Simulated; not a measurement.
RuS (zincblende structure)

Method: PBE, scalar-relativistic; no spin polarisation; PAW, 420 eV, 10×10×10 k-mesh, Gaussian smearing of 0.05 eV; PAW files: the program's generated set soft_2.

```cif
data_structure
_symmetry_space_group_name_H-M 'P 1'
_symmetry_Int_Tables_number 1
_cell_length_a 3.6777
_cell_length_b 3.6777
_cell_length_c 3.6777
_cell_angle_alpha 60.000
_cell_angle_beta 60.000
_cell_angle_gamma 60.000
_cell_volume 35.17
loop_
_atom_site_label
_atom_site_type_symbol
_atom_site_fract_x
_atom_site_fract_y
_atom_site_fract_z
_atom_site_occupancy
Ru1 Ru 0.00000 0.00000 0.00000 1
S1 S 0.25000 0.25000 0.25000 1
```

The cell came from substitution into a structure type; whether the compound takes it is for experiment to say.

The geometry was relaxed with PBE and stays fixed; the gap of the first row includes a band path, the others are on their meshes. A negative pressure means that the level wants a smaller cell.

```tsv
level	k-mesh	gap (eV)	P (GPa)	rough cost (core-min)
PBE	10×10×10	metal	0.0	–
```

(1) Give the gap and the pressure for PBEsol (10×10×10).

(2) And under PBE with spin–orbit coupling (10×10×10): gap, pressure?

(3) And under r²SCAN (10×10×10, 500 eV): gap, pressure?

(4) Give the gap and the pressure for LDA (10×10×10).

Answers:

(1) Gap zero (metallic), pressure -5.7 GPa; cost about 2.6 core-seconds.

(2) Gap zero (metallic), pressure 0.1 GPa; cost roughly 13 core-seconds.

(3) Gap zero (metallic), pressure -2.6 GPa; cost of the order of 6 core-seconds.

(4) Gap zero (metallic), pressure -8.7 GPa; cost of the order of 2.5 core-seconds.

**Why the levels differ.**

To first order a pressure P at this geometry moves the equilibrium volume by ΔV/V ≈ P/B0, with B0 = 147 GPa from PBE's equation of state: r²SCAN −2.63/147.2 = −1.8 %, about 17.3 Å³/atom; PBEsol −5.66/147.2 = −3.8 %, about 16.9 Å³/atom; LDA −8.68/147.2 = −5.9 %, about 16.5 Å³/atom (from 17.59). These are estimates, not relaxations.

The pressures rise from LDA over PBEsol to PBE. The gradient terms favour an uneven density and so weaken the binding; PBEsol's are smaller than PBE's, and LDA has none.

Pressures are a third of the stress tensor's trace; costs are rough, on shared cores (Arm Neoverse V2).
